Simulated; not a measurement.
Structure: Y₃LuO₆ on the sites of A-La2O3 (relaxed group Pm), at its r2SCAN minimum. Space group Pm (No. 6), monoclinic; a = 5.823 Å, b = 3.637 Å, c = 6.289 Å, β = 90.1° in the conventional setting, 13.32 Å³ an atom. Y has 7 O at 2.19–2.54 Å; Lu has 7 O at 2.15–2.58 Å; O has 2 Lu at 2.15 Å and 2 Y at 2.20–2.36 Å; O has 3 Y at 2.19 Å and 1 Lu at 2.25 Å; O has 4 Y at 2.50–2.58 Å and 2 Lu at 2.58 Å; Y has 7 O at 2.19–2.58 Å; O has 1 Lu at 2.15 Å and 3 Y at 2.19–2.34 Å (further sites aren't listed).

```cif
data_structure
_symmetry_space_group_name_H-M 'Pm'
_symmetry_Int_Tables_number 6
_cell_length_a 5.8234
_cell_length_b 3.6365
_cell_length_c 6.2891
_cell_angle_alpha 90.000
_cell_angle_beta 90.079
_cell_angle_gamma 90.000
_cell_volume 133.18
loop_
_atom_site_label
_atom_site_type_symbol
_atom_site_symmetry_multiplicity
_atom_site_Wyckoff_symbol
_atom_site_fract_x
_atom_site_fract_y
_atom_site_fract_z
_atom_site_occupancy
Y1 Y 1 b 0.75554 0.50000 0.66888 1
Lu1 Lu 1 a 0.25536 0.00000 0.83189 1
O1 O 1 b 0.35015 0.50000 0.67122 1
O2 O 1 a 0.64144 0.00000 0.83202 1
O3 O 1 b 0.99648 0.50000 0.99783 1
Y2 Y 1 a 0.75244 0.00000 0.16478 1
Y3 Y 1 b 0.24976 0.50000 0.33388 1
O4 O 1 a 0.35035 0.00000 0.16213 1
O5 O 1 b 0.64604 0.50000 0.33424 1
O6 O 1 a 0.00244 0.00000 0.50313 1
```

The questions ask for values computed with an electronic-structure code on this geometry. Values at 0 K without nuclear motion; no magnetic order is allowed, and the phase may be a hypothetical one.

Given (4×8×4 mesh): PBE gives an indirect gap of 4.23 eV, from Γ to Γ–Z (0.70 of the way from Γ); the least direct gap is 4.30 eV at Γ.

(1) Estimate the gap with PBE+SOC on 4×8×4.

(2) What does r2SCAN give for the gap (4×8×4 mesh)?

(3) How strongly does the crystal screen a field with clamped ions (r2SCAN)?

(4) What do these levels agree on?

Results:

(1) PBE+SOC gives an indirect gap of 4.19 eV, from Γ to Γ–Z (0.67 of the way from Γ); the least direct gap is 4.29 eV at Γ. The gap differs by -0.04 eV from PBE's.

(2) With r2SCAN the valence top lies at Γ and the conduction bottom at Γ–Z (0.67 of the way from Γ), 4.70 eV higher; the smallest vertical gap, at Γ, is 4.90 eV. The gap differs by +0.47 eV from PBE's.

(3) The clamped-ion dielectric constant comes out as 4.01, 4.21 and 4.20 along x, y and z. Born charges, averaged over directions: Y +3.73 to +3.75, Lu +3.61, O -2.51 to -2.44 e.

(4) For gaps to 0.1 eV, spin-orbit coupling (up to 0.03 eV here) can be left out. All these functionals give a gap of the same kind, indirect.

Only the levels marked +SOC include spin-orbit coupling.

Where an edge lies off the special points, it is a point of the mesh or the k point where a search put PBE's edge or least direct gap, reused for the other functionals, whose own edges may lie a little apart; PBE's own value is read along its path and can be a few hundredths of an eV high.

Run but not listed, since they were read on a mesh alone, on too coarse a mesh, or into states of the vacuum: HSE06, PBE0.

Cost: 6 timed runs behind this (inputs of 10 atoms) took 22 s to 3.7 min of wall time each (median 94 s), on 4 threads of Arm Neoverse V2. Of these: PBE band structure, 22 s; r2SCAN single point, 29 s; r2SCAN relaxation, 92 s; PBE relaxation, 96 s. Launch command: `dft run input.yaml --threads 4 --pin off --max-ram 6451MiB --backend cpu --events-out ev --progress --plain --runs-dir out`. The times give a sense of scale, and aren't a controlled comparison. The hosts were shared with other jobs. The program was a development build.
